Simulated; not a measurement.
# WC (Cmmm): a series of runs, part 2 of 2

**3. Relaxation of cell and atoms, BLYP+D4**

Contents of input.yaml:

```yaml
crystal:
  lattice:
    - [1.64034611, -2.1180379, 0.0]
    - [1.64034611, 2.1180379, 0.0]
    - [0.0, 0.0, 4.3094211]
  atoms:
    - { symbol: W, position: [0.5, 0.5, 0.5] }
    - { symbol: C, position: [0.0, 0.0, 0.0] }
hamiltonian:
  xc: blyp
  pseudopotentials: { kind: paw }
  dispersion: d4
kpoints:
  mp_grid: { grid: [10, 10, 6] }
scf:
  occupations: { method: fermi_dirac, width: 0.05 }
output:
  forces: true
  stress: true
  eigenvalues: true
  write_density: true
  write_potential: true
  elf: true
  volumetric_format: npy
relax:
  f_tol: 0.01
  max_steps: 40
  cell: { stress_tol: 0.05 }
```

Potentials or basis: built-in PAW.

Launch:

```
$ dft run input.yaml --threads 2 --pin off --max-ram 5632MiB --backend cpu --events-out ev --progress --plain --runs-dir out
```

Log:

```text
Warning: RAYON_NUM_THREADS=2 ignored (pool sized by the plan → 2); use --threads N
Engine: dft, x86_64-unknown-linux-gnu
Pseudopotentials: kind: paw
Pseudopotential: W, paw, valence charge 14, recommended cutoff 420 eV (normal), W.paw
Pseudopotential: C, paw, valence charge 4, recommended cutoff 420 eV (normal), C.paw
Functional definition: BLYP
  parameter beta = 0.0042
  parameter a = 0.04918
  parameter b = 0.132
  parameter c = 0.2533
  parameter d = 0.349
  exchange = b88_x(beta = beta)
  correlation = lyp_c(a = a, b = b, c = c, d = d)
Crystal: 2 atoms, lattice volume = 29.945 Å³
Basis set: ecut = 420 eV, 577 PW (Γ), exchange–correlation on 36×36×60 points (8 copies of the dense FFT grid, shifted against one another)
Bands: 13, of which v1, the nominal top of the filled ones, is band 9 counted from 1 (8 counted from 0)
Symmetry: 8 space group operations
Space group: Cmmm (ITA 65), of the structure as read, at distance tolerance 3.1e-5 Å
k-points: 124 of 600
Non-local potential: W, projectors of the file, l = 0: 3, l = 1: 2, l = 2: 2, l = 3: 1
Non-local potential: C, projectors of the file, l = 0: 2, l = 1: 2, l = 2: 1
PAW form: soft (Blöchl's): semilocal exchange-correlation on the pseudo side does not see the compensation charge
PAW frozen core: W, regenerated for the run's functional, and the local potential with it (the file was generated under x = pbe(κ = 0.804, μ = 0.2195149727645171), c = pbe(β = 0.06672455060314922))
PAW frozen core: C, regenerated for the run's functional, and the local potential with it (the file was generated under x = pbe(κ = 0.804, μ = 0.2195149727645171), c = pbe(β = 0.06672455060314922))
PAW one-centre angular grid: W, 590 points (default); XC on 64 Gauss nodes
PAW one-centre angular grid: C, 110 points (default); XC on 64 Gauss nodes
Initial density: superposition of atomic densities (neutral atoms: chi_scale 0, normalization atom), corrected by the library's trained network
[... 285 lines left out ...]
  E_kinetic    = 539.270565
  E_local      = -809.990462  (includes V_loc(G=0)·N_el)
  E_nonlocal   = 28.403168
  E_hartree    = 282.473555
  E_xc         = -309.994897
  E_vxc        = -291.715670  (∫ρ·V_xc dr)
  E_paw        = -8691.226922  (= ΣΔE_a)
  E_vpaw       = -131.041280  (= ΣTr[D̂ρ^β])
  E_aug_tail   = -0.000058  (compensation charges beyond the density's cutoff)
  E_ewald      = -1698.340716
  E_disp       = -1.647828  (pairwise vdW)
  E_core_change = 0.191661  (= ΣΔE_core)
  E_smearing   = -0.010405  (= −TS)
  E_closure    = -0.000000  (closes the sum)
  Σ components = -10660.872338   (vs F -10660.872338, Δ=0.00e0)
--- Forces (eV/Å), atoms counted from 1 ---
  atom   1  W     -0.00000000     0.00000000     0.00000000
  atom   2  C      0.00000000     0.00000000     0.00000000
  max |Σ_I F_I| component: 6.31e-30 eV/Å
--- Stress (GPa, compression-positive) ---
        0.030211       0.000000       0.000000
        0.000000       0.020405       0.000000
        0.000000       0.000000       0.018842
  P = ⅓ Tr σ = 0.0232 GPa (0.232 kbar)
--- Band table (eV; the first three rows and the last of 124) ---
  k-point 0: bands = ["-55.8862", "-20.0850", "-19.9615", "-19.8134", "4.4201", "14.1378", "16.0494", "17.6021", "17.8923", "18.7298", "18.9285", "20.0145", "20.8612"]
  k-point 1: bands = ["-55.8816", "-20.1938", "-19.9483", "-19.8057", "4.9944", "13.5986", "15.8702", "16.2789", "18.0139", "18.0791", "18.3725", "21.2397", "23.2924"]
  k-point 2: bands = ["-55.8724", "-20.4056", "-19.9220", "-19.7902", "6.4896", "11.6957", "14.3815", "16.0346", "17.5147", "18.2722", "19.7474", "21.9234", "27.3299"]
  k-point 123: bands = ["-55.8409", "-20.4326", "-20.2195", "-19.9986", "9.4687", "10.8723", "11.5667", "13.0719", "21.0885", "21.2732", "21.7814", "23.8756", "24.0536"]
--- Relaxed structure (17 steps of the walk, 17 accepted, 3 SCFs on fresh bases) ---
  F+E_penalty+E_count = -10660.87233796 eV   max|allowed force component| = 3.155e-30 eV/Å   (the final SCF, on the basis selected at the relaxed cell)
  cell:  # Å, volume = 23.7652 Å³
    - [1.465509116105596, -2.686902684716072, 0.0]
    - [1.465509116105596, 2.686902684716072, 0.0]
    - [0.0, 0.0, 3.0176621173343707]
  atoms:
    - { symbol: W, position: [0.5, 0.5, 0.49999999999999994] }
    - { symbol: C, position: [5.962225251865554e-36, 5.962225251865554e-36, 0.0] }
```

v_z.tsv:

```text
# z_ang	v_es[eV]	v_tot[eV]
# format = dft-planar-average/11
# xc	blyp
# density_cutoff_ev	1680
# datasets	W=:simpson_from_first_knot:soft:shift=-229032	C=:simpson_from_first_knot:soft:shift=-152672
# lattice	1.465509116	-2.686902685	0.000000000
# lattice	1.465509116	2.686902685	0.000000000
# lattice	0.000000000	0.000000000	3.017662117
# sites	2
# site	74	1.465509116	0.000000000	1.508831059
# site	6	0.000000000	0.000000000	0.000000000
0.000000	9.384862e0	-1.811884e0
0.125736	9.830516e0	-1.322937e0
0.251472	1.093741e1	-1.113059e-1
0.377208	1.219278e1	1.226330e0
0.502944	1.297832e1	1.990694e0
0.628680	1.254955e1	1.386100e0
[... 16 lines left out ...]
2.766190	1.093741e1	-1.113059e-1
2.891926	9.830516e0	-1.322937e0
```

Wall time 16 s (2 threads of Intel Xeon 6975P-C (Granite Rapids), shared host); peak memory 0.41 GiB.

Results:

- Free energy: -10660.8723 eV
- Relaxed volume: 11.88 Å³/atom
- Relaxed cell: a = 3.061 Å, b = 3.061 Å, c = 3.018 Å, α = 90.00°, β = 90.00°, γ = 122.78°
- Space group after relaxing (to 0.05 Å): Cmmm (No. 65)
- Energy gained by relaxing: 1913.1 meV/atom
- Ionic steps: 20
- Pressure after relaxing: 0.0 GPa
- Band gap on the k mesh: none (metal or under the smearing width)

The path:
```
step  energy change (eV)  largest force (eV/Å)  volume (Å³)
   1              0.0000                0.0000        29.94
   2             -0.7086                0.0000        27.65
   3             -1.3983                0.0000        25.84
   4             -2.1734                0.0000        25.00
   5             -2.8893                0.0000        23.69
   6             -3.3921                0.0000        22.47
   7             -3.6914                0.0000        21.92
   8             -3.7730                0.0000        22.59
   9             -3.7918                0.0000        23.24
  10             -3.7932                0.0000        23.23
  11             -3.7933                0.0000        23.19
  12             -3.7933                0.0000        23.19
  13             -3.8180                0.0000        23.19
  14             -3.8237                0.0000        23.47
  15             -3.8244                0.0000        23.88
  16             -3.8251                0.0000        23.74
  17             -3.8251                0.0000        23.74
  18             -3.8262                0.0000        23.74
  19             -3.8262                0.0000        23.77
  20             -3.8262                0.0000        23.77
```

Final structure:
```
CELL_PARAMETERS angstrom
1.46551 -2.68690 0.00000
1.46551 2.68690 0.00000
0.00000 0.00000 3.01766
ATOMIC_POSITIONS crystal
W 0.50000 0.50000 0.50000
C 0.00000 0.00000 0.00000
```

Levels at points of the mesh, in eV from the Fermi level:
```
              k point  band 7  band 8  band 9  band 10  band 11  band 12
   (0.00, 0.00, 0.00)   -2.55   -1.00   -0.71     0.13     0.32     1.41
  (0.00, 0.00, -0.50)   -4.88   -2.40   -1.45    -0.19     2.52     3.69
  (0.00, -0.50, 0.00)   -5.81   -5.66    1.41     2.45     3.50     4.78
 (0.00, -0.50, -0.50)   -3.45   -2.90   -1.30    -0.29     3.00     3.79
 (-0.50, -0.50, 0.00)   -3.85   -0.70   -0.55    -0.37     0.95     2.93
(-0.50, -0.50, -0.50)   -7.04   -5.53    2.48     2.67     3.18     5.27
```

Caveat: the volume moved by over 15 %; the plane-wave basis is chosen anew once the cell has moved, so the energies of steps on either side of that aren't comparable; pairwise dispersion overbinds metals, which lowers pressure and volume; the PAW data sets come from PBE, with cores solved anew for the run's functional, which leaves a small shift of forces and pressure. The run has no spin-orbit coupling, so splittings on W are missing.

**4. Single point, PBE**

Edit input.yaml of step 3 so:

```diff
@@ -9,5 +9,4 @@
 hamiltonian:
-  xc: blyp
+  xc: pbe
   pseudopotentials: { kind: paw }
-  dispersion: d4
 kpoints:
@@ -15,3 +14,3 @@
 scf:
-  occupations: { method: fermi_dirac, width: 0.05 }
+  occupations: { method: gaussian, width: 0.029 }
 output:
@@ -24,5 +23 @@
   volumetric_format: npy
-relax:
-  f_tol: 0.01
-  max_steps: 40
-  cell: { stress_tol: 0.05 }
```

Potentials or basis: built-in PAW.

Launch:

```
$ dft run input.yaml --threads 2 --pin off --max-ram 5632MiB --backend cpu --events-out ev --progress --plain --runs-dir out
```

Log:

```text
Warning: RAYON_NUM_THREADS=2 ignored (pool sized by the plan → 2); use --threads N
[... 4 set-up lines as earlier in the session ...]
Functional definition: PBE
  parameter kappa = 0.804
  parameter beta = 0.06672455060314922
  exchange = pbe_x(kappa = kappa, mu = beta*pi^2/3)
  correlation = pbe_c(beta = beta)
Crystal: 2 atoms, lattice volume = 29.945 Å³
Basis set: ecut = 420 eV, 577 PW (Γ), exchange–correlation on 36×36×60 points (8 copies of the dense FFT grid, shifted against one another)
Bands: 13, of which v1, the nominal top of the filled ones, is band 9 counted from 1 (8 counted from 0)
[... 2 set-up lines as earlier in the session ...]
k-points: 124 of 600
[... 7 set-up lines as earlier in the session ...]
Functional: x = pbe(κ = 0.804, μ = 0.2195149727645171), c = pbe(β = 0.06672455060314922)
SCF iter   1: F=—  HF=-10630.276069 eV  |F-HF|=—  |Δ(HF+E_count)|=         —  Δρ=8.07e-3  dr2=1.49e-2  ethr=1.77e-3  ⟨swp⟩=5.8  Hψ=7950  notcnv=0
preconditioner: auto → none  [insulator: Δε(μ)=0.035 eV  Ē_g=6.205 eV  σ=0.029 eV  W_gap=0.58  n_scr=6 (ndim 8)  ℏωp=21.5 eV  f_vac=0.000  D(μ)=1.49/eV (n_scr^D=18)  ε∞_Penn≈13.0]
SCF iter   2: F=—  HF=-10630.275112 eV  |F-HF|=—  |Δ(HF+E_count)|=   9.58e-4  Δρ=3.35e-3  dr2=2.01e-3  ethr=8.29e-5  ⟨swp⟩=2.0  Hψ=2941  notcnv=0  defer=19
SCF iter   3: F=—  HF=-10630.275243 eV  |F-HF|=—  |Δ(HF+E_count)|=   1.31e-4  Δρ=5.40e-4  dr2=2.74e-5  ethr=1.12e-5  ⟨swp⟩=1.3  Hψ=1689  notcnv=0  defer=19
SCF iter   4: F=—  HF=-10630.275271 eV  |F-HF|=—  |Δ(HF+E_count)|=   2.87e-5  Δρ=8.63e-5  dr2=1.04e-6  ethr=1.52e-7  ⟨swp⟩=2.3  Hψ=2299  notcnv=0  defer=19
iter 5 did not close the SCF: its close was put off for the readings that it lacked (scf_convergence_deferred on its scf_iter line)
SCF iter   5: F=-10630.275272 eV  HF=-10630.275272 eV  |F-HF|=1.10e-8  |Δ(HF+E_count)|=   7.01e-7  Δρ=1.17e-5  dr2=1.87e-8  ethr=5.75e-9  ⟨swp⟩=2.5  Hψ=2438  notcnv=0  defer=19
SCF iter   6: F=-10630.275272 eV  HF=-10630.275272 eV  |F-HF|=2.36e-10  |Δ(HF+E_count)|=   1.58e-8  Δρ=2.28e-6  dr2=6.43e-10  ethr=1.04e-10  ⟨swp⟩=6.1  Hψ=9142  notcnv=0
SCF 1 converged in 6 iterations: F = -10630.275272 eV  dr2 = 6.43e-10
SCF converged after 6 iterations
Free energy (F): -10630.275272 eV
Harris-Foulkes:  -10630.275272 eV  (|F-HF|=2.36e-10)
Internal energy: -10630.274477 eV  (E = F + TS)
E sigma→0 (E₀):  -10630.274875 eV
Entropy (-TS):   -0.000795 eV (-0.397 meV/atom)
Fermi energy:    13.709750 eV
--- Per-component energies (eV) ---
  E_band       = -178.180611
  E_kinetic    = 517.339215
  E_local      = -1022.240400  (includes V_loc(G=0)·N_el)
  E_nonlocal   = 29.428390
  E_hartree    = 357.753924
  E_xc         = -308.076478
  E_vxc        = -289.172138  (∫ρ·V_xc dr)
  E_paw        = -8659.638930  (= ΣΔE_a)
  E_vpaw       = -129.042886  (= ΣTr[D̂ρ^β])
  E_aug_tail   = -0.000072  (compensation charges beyond the density's cutoff)
  E_ewald      = -1544.840126
  E_smearing   = -0.000795  (= −TS)
  E_closure    = 0.000000  (closes the sum)
  Σ components = -10630.275272   (vs F -10630.275272, Δ=0.00e0)
--- Forces (eV/Å), atoms counted from 1 ---
  atom   1  W      0.00000000     0.00000000     0.00000000
  atom   2  C     -0.00000000     0.00000000     0.00000000
  max |Σ_I F_I| component: 9.86e-32 eV/Å
--- Stress (GPa, compression-positive) ---
      -35.219864       0.000000       0.000000
        0.000000      -2.322266       0.000000
        0.000000       0.000000     -58.914835
  P = ⅓ Tr σ = -32.1523 GPa (-321.523 kbar)
--- Band table (eV; the first three rows and the last of 124) ---
  k-point 0: bands = ["-61.0133", "-25.3573", "-24.7074", "-24.4469", "1.4145", "8.1161", "10.2905", "10.4966", "15.5192", "15.7714", "15.8092", "16.3625", "16.4154"]
  k-point 1: bands = ["-61.0133", "-25.3591", "-24.7073", "-24.4469", "1.6017", "7.4686", "10.2969", "10.7034", "14.7126", "16.0932", "16.1587", "16.7453", "16.7921"]
  k-point 2: bands = ["-61.0133", "-25.3627", "-24.7071", "-24.4468", "2.0610", "6.3408", "10.3098", "10.9430", "14.1134", "15.8351", "16.2710", "17.2520", "17.7070"]
  k-point 123: bands = ["-60.8617", "-25.6586", "-25.3399", "-25.1328", "6.3356", "8.0185", "8.6881", "10.8293", "13.9176", "14.7735", "16.3524", "17.3287", "17.8710"]
```

rho_z.tsv:

```text
# z_ang	rho[e/angstrom^3]
# format = dft-planar-average/11
# lattice	1.640346110	-2.118037900	0.000000000
# lattice	1.640346110	2.118037900	0.000000000
# lattice	0.000000000	0.000000000	4.309421100
# sites	2
# site	74	1.640346110	0.000000000	2.154710550
# site	6	0.000000000	0.000000000	0.000000000
0.000000	4.523299e-1
0.143647	4.440648e-1
0.287295	4.148545e-1
0.430942	3.639915e-1
0.574589	3.050650e-1
0.718237	2.558382e-1
0.861884	2.264179e-1
1.005532	2.213976e-1
1.149179	2.480866e-1
1.292826	3.308295e-1
1.436474	5.043409e-1
1.580121	7.746859e-1
1.723768	1.087728e0
1.867416	1.348417e0
2.011063	1.495671e0
2.154711	1.538209e0
2.298358	1.495671e0
2.442005	1.348417e0
2.585653	1.087728e0
2.729300	7.746859e-1
2.872947	5.043409e-1
3.016595	3.308295e-1
3.160242	2.480866e-1
3.303890	2.213976e-1
3.447537	2.264179e-1
3.591184	2.558382e-1
3.734832	3.050650e-1
3.878479	3.639915e-1
4.022126	4.148545e-1
4.165774	4.440648e-1
```

v_z.tsv:

```text
# z_ang	v_es[eV]	v_tot[eV]
# format = dft-planar-average/11
# xc	pbe
# density_cutoff_ev	1680
# datasets	W=:simpson_from_first_knot:soft	C=:simpson_from_first_knot:soft
# lattice	1.640346110	-2.118037900	0.000000000
# lattice	1.640346110	2.118037900	0.000000000
# lattice	0.000000000	0.000000000	4.309421100
# sites	2
# site	74	1.640346110	0.000000000	2.154710550
# site	6	0.000000000	0.000000000	0.000000000
0.000000	4.834626e0	-6.619551e0
0.143647	5.718521e0	-5.640541e0
0.287295	7.969735e0	-3.131565e0
0.430942	1.074263e1	-1.111590e-2
0.574589	1.311322e1	2.754800e0
0.718237	1.427201e1	4.297618e0
0.861884	1.426458e1	4.562089e0
1.005532	1.339804e1	3.755256e0
1.149179	1.165518e1	1.729998e0
1.292826	8.811719e0	-1.820548e0
1.436474	4.958436e0	-6.786092e0
1.580121	7.160386e-1	-1.243456e1
1.723768	-3.251820e0	-1.784869e1
1.867416	-6.416752e0	-2.220362e1
2.011063	-8.443767e0	-2.498264e1
2.154711	-9.137197e0	-2.592727e1
2.298358	-8.443767e0	-2.498264e1
2.442005	-6.416752e0	-2.220362e1
2.585653	-3.251820e0	-1.784869e1
2.729300	7.160386e-1	-1.243456e1
2.872947	4.958436e0	-6.786092e0
3.016595	8.811719e0	-1.820548e0
3.160242	1.165518e1	1.729998e0
3.303890	1.339804e1	3.755256e0
3.447537	1.426458e1	4.562089e0
3.591184	1.427201e1	4.297618e0
3.734832	1.311322e1	2.754800e0
3.878479	1.074263e1	-1.111590e-2
4.022126	7.969735e0	-3.131565e0
4.165774	5.718521e0	-5.640541e0
```

Wall time 0.92 s (2 threads of Intel Xeon 6975P-C (Granite Rapids), shared host); peak memory 0.38 GiB.

What came out:

```
Free energy            : -10630.2753 eV
Pressure               : -32.2 GPa
Band gap on the k mesh : none (metal or under the smearing width)
```

Caveat: the pressure on the cell as given is tens of GPa. Spin-orbit coupling is left out, which matters for the levels of W.

**5. Single point, PBE**

Edit input.yaml of step 4 so:

```diff
@@ -14,3 +14,3 @@
 scf:
-  occupations: { method: gaussian, width: 0.029 }
+  occupations: { method: gaussian, width: 0.03 }
 output:
```

Launch:

```
$ dft run input.yaml --threads 2 --pin off --max-ram 5632MiB --backend cpu --events-out ev --progress --plain --runs-dir out
```

Wall time 0.93 s (2 threads of Intel Xeon 6975P-C (Granite Rapids), shared host); peak memory 0.38 GiB.

It converged, with:

```yaml
Free_energy: -10630.2753 eV
Pressure: -32.2 GPa
Band_gap_on_the_k_mesh: none (metal or under the smearing width)
```

Stress tensor (GPa, compression positive):
```
-35.22   0.00   0.00
  0.00  -2.33   0.00
  0.00   0.00 -58.92
```

Levels at points of the mesh, in eV from the Fermi level:
| k point | band 5 | band 6 | band 7 | band 8 | band 9 | band 10 | band 11 | band 12 | band 13 |
| --- | --- | --- | --- | --- | --- | --- | --- | --- | --- |
| (0.00, 0.00, 0.00) | -12.29 | -5.59 | -3.42 | -3.21 | 1.81 | 2.06 | 2.10 | 2.65 | 2.71 |
| (0.00, 0.00, -0.50) | -11.34 | -7.94 | -3.39 | -2.68 | 0.20 | 2.03 | 2.58 | 3.67 | 4.40 |
| (0.00, -0.50, 0.00) | -9.10 | -5.83 | -4.82 | -3.71 | 1.85 | 1.87 | 2.58 | 3.50 | 4.33 |
| (0.00, -0.50, -0.50) | -9.64 | -4.49 | -3.94 | -2.49 | -0.68 | 0.22 | 2.20 | 2.36 | 2.61 |
| (-0.50, -0.50, 0.00) | -8.29 | -3.75 | -3.30 | -2.62 | -0.90 | -0.75 | -0.20 | 1.00 | 6.05 |
| (-0.50, -0.50, -0.50) | -7.37 | -5.69 | -5.02 | -2.88 | 0.21 | 1.06 | 2.64 | 3.62 | 4.16 |

Caveat: the pressure on the cell as given is tens of GPa.

**6. Overview**

```csv
task,level,cell,smearing,gap on the mesh (eV),pressure (GPa),relaxed volume (Å³/atom)
relaxation of cell and atoms,BLYP+D3(BJ),relaxed,fermi-dirac 0.05 eV,none,0.0,11.66
relaxation of cell and atoms,BLYP+D4,relaxed,fermi-dirac 0.05 eV,none,0.0,11.88
single point,PBE,as given,gaussian 0.029 eV,none,-32.2,-
single point,PBE,as given,gaussian 0.03 eV,none,-32.2,-
```

Alike in all rows: potentials or basis built-in PAW; no spin polarisation; k mesh 10 × 10 × 6; cutoff (eV) 420.

Caveats: the volume moved by over 15 % (some runs); the plane-wave basis is chosen anew once the cell has moved, so the energies of steps on either side of that aren't comparable (some runs); pairwise dispersion overbinds metals, which lowers pressure and volume (some runs); the PAW data sets come from PBE, with cores solved anew for the run's functional, which leaves a small shift of forces and pressure (some runs); the pressure on the cell as given is tens of GPa (some runs).

Absolute energies hang on the potentials; compare differences alone.
